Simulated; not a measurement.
**CuO: one input, then a changed one**

The structure comes from a relaxation in the same program, started in the rocksalt type, and has space group Fm-3m. Whether it is a known phase or the ground state wasn't checked.

First run: DFT, PBE, PAW with the program's default frozen-core files, scalar-relativistic.

Command: `dft run input.yaml --threads 1 --pin off --max-ram 2048MiB --backend cpu --events-out ev --progress --plain --runs-dir out` The run took 9.6 s on 1 thread of AMD EPYC 9R45 96-Core Processor (Zen 5), with other jobs on the host, peak memory 0.43 GiB.

```yaml
crystal:
  lattice:
    - [0.0, 2.1225350073, 2.1225350073]
    - [2.1225350073, 0.0, 2.1225350073]
    - [2.1225350073, 2.1225350073, 0.0]
  atoms:
    - { symbol: Cu, position: [0.0, 0.0, 0.0] }
    - { symbol: O, position: [0.5, 0.5, 0.5] }
kpoints:
  mp_grid: { grid: [16, 16, 16] }
  band_path:
    path:
      - [0.0, 0.0, 0.0]
      - [0.5, 0.0, 0.5]
      - [0.625, 0.25, 0.625]
      - [0.375, 0.375, 0.75]
      - [0.0, 0.0, 0.0]
      - [0.5, 0.5, 0.5]
      - [0.5, 0.25, 0.75]
      - [0.5, 0.0, 0.5]
    npoints: 14
scf:
  occupations: { method: fermi_dirac, width: 0.08 }
hamiltonian:
  xc: pbe
  pseudopotentials: { kind: paw }
output:
  forces: true
  stress: true
  eigenvalues: true
  efg: { contact_densities: true }
  populations: true
  bader: true
  dos: { projected: true, de: 0.2, e_range: [-14, 8] }
  write_density: true
  write_potential: true
  elf: true
  volumetric_format: npy
```

Result: converged; pressure 0.00 GPa; 6 SCF iterations.

The input is then changed:

```diff
@@ -8,5 +8,5 @@
     - { symbol: O, position: [0.5, 0.5, 0.5] }
 kpoints:
-  mp_grid: { grid: [16, 16, 16] }
+  mp_grid: { grid: [24, 24, 24] }
   band_path:
     path:
@@ -22,4 +22,5 @@
 scf:
   occupations: { method: fermi_dirac, width: 0.08 }
+  mixing: { preconditioner: kerker }
 hamiltonian:
   xc: pbe
@@ -31,9 +32,3 @@
   efg: { contact_densities: true }
   populations: true
-  bader: true
-  dos: { projected: true, de: 0.2, e_range: [-14, 8] }
-  write_density: true
-  write_potential: true
-  elf: true
-  volumetric_format: npy
```

(1) Predict the outcome of the changed run.

Answers

(1) It converged; energy at zero smearing +0.5 meV/atom from the first run; pressure 0.01 GPa; 6 SCF iterations.
